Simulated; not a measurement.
Level of theory: DFT PBE, scalar-relativistic, plane waves, PAW. All cells share a 420 eV cutoff and Γ-centred k meshes spaced at most about 0.3 Å⁻¹ (about 0.25 or finer for metals, 2π included). No spin polarisation.

These are static total energies at zero pressure.

Two relaxed structures of Be₄Se:

A.

```xyz
5
Lattice="3.9638 0.0000 0.0000 0.0000 3.9638 0.0000 0.0000 0.0000 3.9638" Properties=species:S:1:pos:R:3 pbc="T T T"
Be    0.0000    0.0000    0.0000
Be    1.9819    0.0000    0.0000
Be    0.0000    1.9819    0.0000
Be    0.0000    0.0000    1.9819
Se    1.9819    1.9819    1.9819
```

B.

```xyz
5
Lattice="4.2428 0.0000 0.0000 0.0000 4.2428 0.0000 0.0000 0.0000 4.2428" Properties=species:S:1:pos:R:3 pbc="T T T"
Be    0.0000    0.0000    0.0000
Be    2.1214    2.1214    0.0000
Be    2.1214    0.0000    2.1214
Be    0.0000    2.1214    2.1214
Se    2.1214    2.1214    2.1214
```

Question: Which arrangement of the elements on these sites is preferred, and by what margin?

Answer: A is lower, by 0.54 eV/atom. The two share one framework of sites and differ in which element sits where. A has space group Pm-3m (No. 221), 12.5 Å³/atom and no gap on its mesh; B has space group Pm-3m (No. 221), 15.3 Å³/atom and no gap. Counting Be atoms around Se (those within 1.25 times the shortest such distance or 1.15 times the sum of covalent radii, 1.27 where that leaves under three; a plus sign parts nearer from farther groups; the shortest distance is added where it exceeds 1.18 times the sum of covalent radii), A has Se 12+8 from 2.8 Å and B has Se 6. The denser one is the lower, and pressure would at first widen the difference. Even the lower one lies +0.73 eV/atom against the reference forms of the elements (uncorrected), so neither is stable at this level. In A, Be on a site of symmetry m-3m has 6 Be at 1.98 Å; Be on a site of symmetry 4/mmm is surrounded by 2 Be at 1.98 Å, 4 Se at 2.80 Å and 8 Be at 2.80 Å; Se has 12 Be at 2.80 Å and 8 Be at 3.43 Å. In B, Be on a site of symmetry m-3m is surrounded by 12 Be at 3.00 Å (long against covalent radii, as for large ions); Be on a site of symmetry 4/mmm has 2 Se at 2.12 Å and 12 Be at 3.00 Å; Se is surrounded by 6 Be at 2.12 Å. Both come from invented guesses. The lowest form computed isn't among them: it has space group C222_1 (No. 20), 13.2 Å³/atom and lies 0.46 eV/atom below the best shown.
